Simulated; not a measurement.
Elements on the sites of an ideal fcc lattice, at a guessed lattice constant:

```
CELL_PARAMETERS angstrom
-5.93428 3.95619 1.97809
5.93428 3.95619 -1.97809
-1.97809 -3.95619 -5.93428
ATOMIC_POSITIONS crystal
Cu 0.10000 0.70000 0.80000
Cu 0.20000 0.40000 0.60000
Cu 0.80000 0.60000 0.40000
Cu 0.85000 0.95000 0.30000
Pd 0.15000 0.05000 0.70000
Pd 0.60000 0.20000 0.80000
Pd 0.75000 0.25000 0.50000
Pd 0.50000 0.50000 0.00000
Ag 0.05000 0.35000 0.90000
Ag 0.35000 0.45000 0.30000
Ag 0.40000 0.80000 0.20000
Ag 0.90000 0.30000 0.20000
Os 0.55000 0.85000 0.90000
Os 0.00000 0.00000 0.00000
Os 0.45000 0.15000 0.10000
Os 0.95000 0.65000 0.10000
Au 0.25000 0.75000 0.50000
Au 0.65000 0.55000 0.70000
Au 0.70000 0.90000 0.60000
Au 0.30000 0.10000 0.40000
```

Cell and atoms were relaxed without symmetry on coarser meshes and computed once more. These are results of DFT PBE, scalar-relativistic, plane waves, PAW, not measurements.

Plane waves to 420 eV, a k mesh through Γ of 6×6×5 on the computed 20-atom cell and Gaussian smearing (0.10 eV); no spin polarisation.

The relaxation ran on 2×2×2 (shifted) and then 4×4×3 k points with a smearing of 0.1 eV, from sites shaken by 0.02 Å.

**Question.** What does the relaxation give?

**Answer.** A volume of 15.54 Å³/atom and no gap on the mesh. It lies 0.27 eV/atom above the elements' standard states (static lattices, no corrections for gases). The atoms leave their sites by 0.13 Å (root mean square) and 0.26 Å at most, and the cell stretches by up to 2.9 % at fixed volume.

```xyz
20
Lattice="-5.7476 3.9418 1.9601 5.8072 4.0671 -2.0359 -1.9730 -3.9628 -6.0066" Properties=species:S:1:pos:R:3 pbc="T T T"
Cu    1.9271    0.0760   -6.0026
Cu   -0.0075    0.0976   -4.1944
Cu   -1.8827    4.0505   -1.9415
Cu    0.0246    5.9893   -2.1127
Pd   -1.9201   -2.0048   -4.1124
Pd   -3.8533    0.0243   -4.1340
Pd   -3.8240    2.0716   -1.9472
Pd    0.0256    4.1017   -0.0414
Ag    0.0643   -1.8744   -6.0290
Ag   -0.0645    2.0498   -1.9226
Ag    1.9325    4.0052   -2.0564
Ag   -3.9104    4.0105   -0.0584
Os    0.0306    2.1235   -6.1890
Os   -2.0646    3.8521   -6.0280
Os   -1.9809    1.8989    0.1933
Os   -1.7246    6.0499   -0.1203
Au    1.9490    1.9397   -4.0853
Au   -1.9457    2.0520   -3.9637
Au    0.0113    4.0620   -4.0980
Au   -1.8691   -0.0359   -2.0820
```

Spin-orbit coupling is left out, which matters for the bands of heavy elements.

Cost: 2 runs of about 28 core-minutes in all (earlier runs that led there not counted), on Arm Neoverse V2 (shared hosts).